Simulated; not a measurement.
Method: DFT PBE, scalar-relativistic, plane waves, PAW. Settings: cutoff 420 eV, Γ-centred meshes spaced at most about 0.3 Å⁻¹ (2π included), Gaussian smearing. No spin polarisation in the final relaxations.

Temperature and zero-point effects are left out. All come from trial cells, and lower structures may exist.

Question: Order these relaxed structures of MgF₂ by energy, lowest first, with the energy over the lowest of them.
1.

```cif
data_structure
_symmetry_space_group_name_H-M 'Pbcn'
_symmetry_Int_Tables_number 60
_cell_length_a 4.6620
_cell_length_b 5.6441
_cell_length_c 5.1229
_cell_angle_alpha 90.000
_cell_angle_beta 90.000
_cell_angle_gamma 90.000
_cell_volume 134.80
loop_
_atom_site_label
_atom_site_type_symbol
_atom_site_symmetry_multiplicity
_atom_site_Wyckoff_symbol
_atom_site_fract_x
_atom_site_fract_y
_atom_site_fract_z
_atom_site_occupancy
Mg1 Mg 4 c 0.00000 0.65698 0.75000 1
F1 F 8 d 0.72819 0.11610 0.41764 1
```

2.

```cif
data_structure
_symmetry_space_group_name_H-M 'P-31m'
_symmetry_Int_Tables_number 162
_cell_length_a 5.1080
_cell_length_b 5.1080
_cell_length_c 4.4628
_cell_angle_alpha 90.000
_cell_angle_beta 90.000
_cell_angle_gamma 120.000
_cell_volume 100.84
loop_
_atom_site_label
_atom_site_type_symbol
_atom_site_symmetry_multiplicity
_atom_site_Wyckoff_symbol
_atom_site_fract_x
_atom_site_fract_y
_atom_site_fract_z
_atom_site_occupancy
Mg1 Mg 2 c 0.33333 0.66667 0.00000 1
Mg2 Mg 1 b 0.00000 0.00000 0.50000 1
F1 F 6 k 0.33283 0.00000 0.23927 1
```

Answer: 1 (0 meV/atom), 2 (33 meV/atom). Forms: 1 Pbcn; 2 P-31m. Counting F atoms around Mg (those within 1.25 times the shortest such distance or 1.15 times the sum of covalent radii): cell 1 has Mg 6; cell 2 has Mg 6.

With atoms moved at random, Pbcn came back. Other cells relaxed within their symmetry can be saddle points. The part of the Crystallography Open Database at hand lists MgF2 in space groups No. 136, 205; no cell shown has one of them. Some types were kept out of the candidates beforehand, so the set may lack a known form.

Run times: of two of the runs behind this (PBE cell relaxation; inputs of 9 to 12 atoms), the shorter needed 46 s of wall time and the longer 3.2 min, on one thread of Arm Neoverse V1 or Arm Neoverse V2. Launch command: `dft run input.yaml --threads 1 --pin off --max-ram 2560MiB --backend cpu --events-out ev --progress --plain --runs-dir out`. The hosts were shared, so the times are rough. The program was a development build.
